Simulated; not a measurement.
input.yaml

```yaml
crystal:
  lattice:
    - [0.0, 2.7175333042, 2.7175333042]
    - [2.7175333042, 0.0, 2.7175333042]
    - [2.7175333042, 2.7175333042, 0.0]
  atoms:
    - { symbol: Si, position: [0.5, 0.5, 0.5] }
    - { symbol: Si, position: [0.75, 0.75, 0.75] }
hamiltonian:
  xc: pbesol
  pseudopotentials:
    kind: paw
    paw:
      Si: "pseudopotentials/Si.paw"
basis:
  ecutwfc: 420
  fft_grid_basis: typed
kpoints:
  mp_grid: { grid: [9, 9, 9], shift: [0, 0, 0] }
magnetization:
  spin_polarized: false
scf:
  occupations: { method: fermi_dirac, width: 0.05 }
output:
  stress: true
```

and its output:

```
Warning: the record states the generating functional pbe (its physics header spells it `PBE`), which answers neither for hamiltonian.xc's functional nor for the pbesol family's — results may be inconsistent (PPs are generated against a specific XC)
Engine: dft, x86_64-unknown-linux-gnu
Pseudopotentials: kind: paw
Pseudopotential: Si, paw, valence charge 4, recommended cutoff 420 eV (normal) 
Functional definition: PBEsol
  exchange = pbesol_x
  correlation = pbesol_c
Crystal: 2 atoms, lattice volume = 40.138 Å³
Basis set: ecut = 420 eV, 749 PW (Γ)
Bands: 8, of which v1, the nominal top of the filled ones, is band 4 counted from 1 (3 counted from 0)
Symmetry: 48 space group operations
Space group: Fd-3m (ITA 227), of the structure as read, at distance tolerance 3.4e-5 Å
k-points: 35 of 729
Non-local potential: Si, projectors of the file, l = 0: 2, l = 1: 2, l = 2: 2
PAW form: soft (Blöchl's): semilocal exchange-correlation on the pseudo side does not see the compensation charge
PAW frozen core: Si, regenerated for the run's functional, and the local potential with it (the file was generated under x = pbe(κ = 0.804, μ = 0.2195149727645171), c = pbe(β = 0.06672455060314922))
PAW one-centre angular grid: Si, 110 points (default); XC on 64 Gauss nodes
Initial density: superposition of atomic densities (neutral atoms: chi_scale 0, normalization atom), corrected by the library's trained network
Initial wavefunctions: pseudopotential atomic-orbital guess
Functional: x = pbesol(κ = 0.804, μ = 0.12345679012345678), c = pbesol(β = 0.046)
SCF iter   1: F=—  HF=-1242.983767 eV  |F-HF|=—  |Δ(HF+E_count)|=         —  Δρ=2.87e-3  dr2=3.72e-3  ethr=1.77e-3  ⟨swp⟩=5.9  Hψ=2485  notcnv=0
SCF iter   2: F=—  HF=-1242.983324 eV  |F-HF|=—  |Δ(HF+E_count)|=   4.43e-4  Δρ=1.10e-3  dr2=4.56e-4  ethr=4.65e-5  ⟨swp⟩=1.9  Hψ=644  notcnv=0
SCF iter   3: F=—  HF=-1242.983302 eV  |F-HF|=—  |Δ(HF+E_count)|=   2.22e-5  Δρ=1.73e-4  dr2=7.30e-6  ethr=5.70e-6  ⟨swp⟩=2.0  Hψ=420  notcnv=0
SCF iter   4: F=—  HF=-1242.983305 eV  |F-HF|=—  |Δ(HF+E_count)|=   3.35e-6  Δρ=1.55e-5  dr2=7.28e-8  ethr=9.12e-8  ⟨swp⟩=2.0  Hψ=391  notcnv=0
iter 5 did not close the SCF: its close was put off for the readings that it lacked (scf_convergence_deferred on its scf_iter line)
SCF iter   5: F=-1242.983305 eV  HF=-1242.983305 eV  |F-HF|=7.19e-10  |Δ(HF+E_count)|=   7.86e-9  Δρ=3.70e-6  dr2=2.97e-9  ethr=9.10e-10  ⟨swp⟩=2.0  Hψ=410  notcnv=0
SCF iter   6: F=-1242.983305 eV  HF=-1242.983305 eV  |F-HF|=1.41e-11  |Δ(HF+E_count)|=   1.00e-9  Δρ=3.89e-7  dr2=4.08e-11  ethr=3.71e-11  ⟨swp⟩=1.5  Hψ=861  notcnv=0
SCF 1 converged in 6 iterations: F = -1242.983305 eV  dr2 = 4.08e-11
SCF converged after 6 iterations
Free energy (F): -1242.983305 eV
Harris-Foulkes:  -1242.983305 eV  (|F-HF|=1.41e-11)
Internal energy: -1242.983240 eV  (E = F + TS)
E sigma→0 (E₀):  -1242.983273 eV
Entropy (-TS):   -0.000065 eV (-0.033 meV/atom)
Fermi energy:    6.377604 eV
--- Per-component energies (eV) ---
  E_band       = 8.629733
  E_kinetic    = 80.504618
  E_local      = -54.755506  (includes V_loc(G=0)·N_el)
  E_nonlocal   = 52.093732
  E_hartree    = 14.663794
  E_xc         = -109.316178
  E_vxc        = -93.607093  (∫ρ·V_xc dr)
  E_paw        = -997.888627  (= ΣΔE_a)
  E_vpaw       = -4.933648  (= ΣTr[D̂ρ^β])
  E_aug_tail   = 0.000012  (compensation charges beyond the density's cutoff)
  E_ewald      = -228.348207
  E_core_change = 0.063121  (= ΣΔE_core)
  E_smearing   = -0.000065  (= −TS)
  E_closure    = 0.000000  (closes the sum)
  Σ components = -1242.983305   (vs F -1242.983305, Δ=0.00e0)
--- Stress (GPa, compression-positive) ---
       -0.070823      -0.000000       0.000000
       -0.000000      -0.070823      -0.000000
       -0.000000       0.000000      -0.070823
  P = ⅓ Tr σ = -0.0708 GPa (-0.708 kbar)
```

The PBEsol equation of state behind this (2 atoms in its input) took 1.1 s of wall time on one thread (processor not recorded). The program was a development build.
